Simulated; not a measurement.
**Cu4Sn3: from a guess to a relaxed structure**

Theory: DFT PBE, scalar-relativistic, plane waves, PAW. Cutoff 420 eV, Gaussian smearing, Γ-centred meshes. Cell and atoms relax first on a coarse mesh, the cell is then made exact in the group found at 0.06 to 0.08 Å, and last on a converged mesh; the steps can't lower the symmetry of their start. No spin polarisation.

This trial cell of Cu4Sn3 was written down by chemical analogy (I-43d, No. 220). Its size is a guess.

```
CELL_PARAMETERS angstrom
-4.01000 4.01000 4.01000
4.01000 -4.01000 4.01000
4.01000 4.01000 -4.01000
ATOMIC_POSITIONS crystal
Cu 0.50000 0.00000 0.33340
Cu 0.00000 0.33340 0.50000
Cu 0.33340 0.50000 0.00000
Cu 0.16660 0.16660 0.16660
Cu 0.83340 0.50000 0.00000
Cu 0.00000 0.83340 0.50000
Cu 0.66660 0.66660 0.66660
Cu 0.50000 0.00000 0.83340
Sn 0.37500 0.25000 0.62500
Sn 0.62500 0.37500 0.25000
Sn 0.87500 0.12500 0.75000
Sn 0.12500 0.75000 0.87500
Sn 0.75000 0.87500 0.12500
Sn 0.25000 0.62500 0.37500
```

Formation energies are uncorrected and refer to the elements' standard structures at the same level. The references include grey tin.

Q: Describe the relaxed structure.

A: The symmetry stays I-43d (No. 220). The volume per atom shrinks by 1.0 %, from 18.4 to 18.2 Å³. The shortest distance goes from 2.78 Å (Cu–Sn) to 2.68 Å (Cu–Sn). Conventional cell: a = 7.992 Å. Cu is surrounded by 3 Sn at 2.68 Å, 3 Sn at 2.86 Å and 3 Cu at 2.91 Å; Sn is surrounded by 4 Cu at 2.68 Å and 4 Cu at 2.86 Å.

```
CELL_PARAMETERS angstrom
-3.99592 3.99592 3.99592
3.99592 -3.99592 3.99592
3.99592 3.99592 -3.99592
ATOMIC_POSITIONS crystal
Cu 0.50000 0.00000 0.31234
Cu 0.00000 0.31234 0.50000
Cu 0.31234 0.50000 0.00000
Cu 0.18766 0.18766 0.18766
Cu 0.81234 0.50000 0.00000
Cu 0.00000 0.81234 0.50000
Cu 0.68766 0.68766 0.68766
Cu 0.50000 0.00000 0.81234
Sn 0.37500 0.25000 0.62500
Sn 0.62500 0.37500 0.25000
Sn 0.87500 0.12500 0.75000
Sn 0.12500 0.75000 0.87500
Sn 0.75000 0.87500 0.12500
Sn 0.25000 0.62500 0.37500
```

Q: How does it come out in energy, and is it a metal?

A:

* Energy over the elements: +0.13 eV/atom
* Gap on the 6×6×6 mesh of the 14-atom cell: 0 eV (a metal)

It can't be a ground state, since the elements alone are lower.

The last run used Gaussian smearing of 0.10 eV. Symmetry constrained the relaxation, so the result can be a saddle point. Another cell of the same search, in Cmcm, lies 109 meV/atom lower, so this cell isn't the stable form at this level.

Timing: 3 of the runs behind this (PBE cell relaxation; inputs of 14 atoms) took 49 s to 6.7 min of wall time each, on one thread of Intel Xeon 6975P-C (Granite Rapids). Launch command: `dft run input.yaml --threads 1 --pin off --max-ram 2560MiB --backend cpu --events-out ev --progress --plain --runs-dir out`. The hosts were shared, so the times are rough. The program was a development build.
